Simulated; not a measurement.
## What strain does to BaGeO₃ (cubic perovskite)

BaGeO₃ built on the cubic perovskite prototype, relaxed with r2SCAN in a PAW code. The symmetry is Pm-3m (No. 221, cubic); a = 3.918 Å in the conventional setting, 12.03 Å³ an atom. Ba has 12 O at 2.77 Å; Ge has 6 O at 1.96 Å; O has 2 Ge at 1.96 Å and 4 Ba at 2.77 Å.

The axes x, y and z are those of this cell:
```
Ba Ge O
1.0
     3.91806    0.00000    0.00000
     0.00000    3.91806    0.00000
     0.00000    0.00000    3.91806
Ba Ge O
1 1 3
Direct
  0.00000 0.00000 0.00000
  0.50000 0.50000 0.50000
  0.50000 0.50000 0.00000
  0.50000 0.00000 0.50000
  0.00000 0.50000 0.50000
```

Unstrained: The HSE06 gap is indirect, 0.870 eV (k = (0.474, -1/2, -1/2) to Γ), below the direct gap of 1.030 eV at Γ. Meshes: HSE06 4×4×4. Strains are changes of length per length, and xy shears are angles. After each strain the atoms were relaxed again with r2SCAN within the symmetry that the strain leaves, so tilts or polar shifts that break it weren't tested; points keep the names that they have in the unstrained zone. No spin polarisation and no zero-point or thermal motion; the cell was built from a prototype and may be hypothetical.

Changes of the least gap in eV (an overlap counts as a negative gap):

| strain | volume change (%) | space group | HSE06 |
| --- | --- | --- | --- |
| uniaxial -5.0 % along z | -5.0 | P4/mmm | +0.649 |
| epitaxial -1.5 % in the xy plane, free normal strain +1.29 % | -1.7 | P4/mmm | +0.201 |
| uniaxial -1.5 % along x | -1.5 | P4/mmm | +0.187 |
| xy shear, engineering strain (angle) -1.0 % | 0.0 | Cmmm | -0.012 |

Uniaxial -5.0 % along z, other directions held. HSE06: the gap goes from 0.870 to 1.519 eV (+0.649 eV); the edges go from (0.474, -1/2, -1/2) → Γ to R → Γ.

Epitaxial -1.5 % in the xy plane, free normal strain +1.29 %. HSE06: the gap goes from 0.870 to 1.071 eV (+0.201 eV); the edges go from (0.474, -1/2, -1/2) → Γ to R → Γ.

Uniaxial -1.5 % along x, other directions held. HSE06: the gap goes from 0.870 to 1.057 eV (+0.187 eV); the edges go from (0.474, -1/2, -1/2) → Γ to R → Γ.

Xy shear, engineering strain (angle) -1.0 %. HSE06: the gap goes from 0.870 to 0.858 eV (-0.012 eV); the edges go from (0.474, -1/2, -1/2) → Γ to R → Γ.

Spin-orbit coupling is left out.

Where an edge lies off the special points, it is a point of the mesh or the k point where a search put PBE's edge or least direct gap, reused for the other functionals, whose own edges may lie a little apart.

Coordinates of k points refer to the reciprocal vectors of the primitive cell of the runs.

The meshes of the hybrids are coarse, so their gaps aren't converged to the digits shown.

Time and hardware: 5 timed runs behind this (HSE06 single point; inputs of 5 atoms) took 43 s to 2.7 min of wall time each (median 52 s), on 2 threads (processor not recorded). Launch command: `dft run input.yaml --threads 2 --pin off --max-ram 2211MiB --backend cpu --events-out ev --progress --plain --runs-dir out`. The program was a development build.
